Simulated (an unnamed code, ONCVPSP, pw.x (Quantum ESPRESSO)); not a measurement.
**From atom to crystal: ONCV potential for nitrogen (N)**

```
Element                 : nitrogen
Generator               : ONCVPSP 4.0.1.1 (patched build)
Type                    : optimised norm-conserving Vanderbilt (ONCV)
Functional              : PBE
Relativity              : scalar-relativistic
Frozen core             : [He]
Valence charge          : 5
Reference configuration : 2s2 2p3
Partial waves           : 2s: rc 0.80 bohr, ncon 4, nbas 7, qcut 7.6 1/bohr, 1 projector; 2p: rc 2.35 bohr, ncon 5, nbas 9, qcut 6.7 1/bohr, 2 projectors, debl 2.3 Ha; d scattering state at 0.35 Ha: rc 2.45 bohr, ncon 4, nbas 8, qcut 3.3 1/bohr, 3 projectors, debl 2.4 Ha
Local potential         : polynomial inside 0.75 bohr (lpopt 1, dvloc0 0 Ha)
Core correction         : Teter function fitted to the true core (icmod 2), fcfact 0.55
```

Atomic tests: cutoffs needed: 29 Ha and 64 Ha (the cutoffs (Ha) at which the residual kinetic energy of the hardest occupied pseudo-wave falls to 1 and 0.1 mHa per electron); ghost test: no bound ghost flagged; no localised positive-energy state flagged; largest excitation error: +2264 meV (all-electron minus pseudo) for 2s2 2p0, out of 4 test configurations.

Crystal test: bcc N in pw.x 7.5, no spin, 18³ k-points, Fermi–Dirac smearing 0.01 Ry, cutoffs 150/600 Ry. The lattice is a test structure that the element need not adopt, and mesh and smearing are coarse. Spin polarisation is left out.

pw.x input:

```
&control
  calculation='scf', prefix='x', pseudo_dir='./', outdir='./tmp', tstress=.true., disk_io='low'
/
&system
  ibrav=0, nat=1, ntyp=1, ecutwfc=150, ecutrho=600, nbnd=9,
  occupations='smearing', smearing='fd', degauss=0.01
/
&electrons
  conv_thr=1e-09, mixing_beta=0.4, electron_maxstep=70
/
ATOMIC_SPECIES
N 1.0 N.UPF
CELL_PARAMETERS angstrom
  -1.21908154 1.21908154 1.21908154
  1.21908154 -1.21908154 1.21908154
  1.21908154 1.21908154 -1.21908154
ATOMIC_POSITIONS crystal
N 0.0000 0.0000 0.0000
K_POINTS automatic
18 18 18 0 0 0
```

```bash
pw.x < N.scf.in > N.scf.out
```

Q: How does the run end?

A: It converges; the pressure is -1.16 GPa against -0.09 GPa from all-electron LAPW. The largest radius (2.45 bohr) exceeds half the bond length (2.00 bohr), so the spheres overlap, which is one possible source of error among others. The log shows:

```
Message from routine setup:
     using ibrav=0 with symmetry is DISCOURAGED, use correct ibrav instead
     lattice parameter (alat)  =       3.9902  a.u.
     unit-cell volume          =      48.9052 (a.u.)^3
     number of electrons       =         5.00
     number of Kohn-Sham states=            9
     kinetic-energy cutoff     =     150.0000  Ry
     charge density cutoff     =     600.0000  Ry
     scf convergence threshold =      1.0E-09
     Exchange-correlation= PBE
     number of k points=   195  Fermi-Dirac smearing, width (Ry)=  0.0100
     iteration #  1     ecut=   150.00 Ry     beta= 0.40
     total energy              =     -20.46221984 Ry
     estimated scf accuracy    <       0.00046834 Ry
     iteration #  2     ecut=   150.00 Ry     beta= 0.40
     total energy              =     -20.46230716 Ry
     estimated scf accuracy    <       0.00014188 Ry
     iteration #  3     ecut=   150.00 Ry     beta= 0.40
     total energy              =     -20.46232440 Ry
     estimated scf accuracy    <       0.00000546 Ry
     iteration #  4     ecut=   150.00 Ry     beta= 0.40
     total energy              =     -20.46232494 Ry
     estimated scf accuracy    <          3.9E-09 Ry
     iteration #  5     ecut=   150.00 Ry     beta= 0.40
     total energy              =     -20.46232495 Ry
     estimated scf accuracy    <          1.1E-09 Ry
     iteration #  6     ecut=   150.00 Ry     beta= 0.40
     the Fermi energy is     9.0295 ev
!    total energy              =     -20.46232495 Ry
     estimated scf accuracy    <          1.9E-11 Ry
     smearing contrib. (-TS)   =      -0.00254827 Ry
     The total energy is F=E-TS. E is the sum of the following terms:
     one-electron contribution =       3.73539656 Ry
     hartree contribution      =       1.45235026 Ry
     xc contribution           =      -5.90110639 Ry
     ewald contribution        =     -19.74641711 Ry
     convergence has been achieved in   6 iterations
          total   stress  (Ry/bohr**3)                   (kbar)     P=      -11.61
```

One of the runs behind this, made with ONCVPSP, took 4.1 s of wall time on one thread of Arm Neoverse N1. Launch command: `oncvpsp.x < N.dat > N.out`. The machine was shared with other jobs.
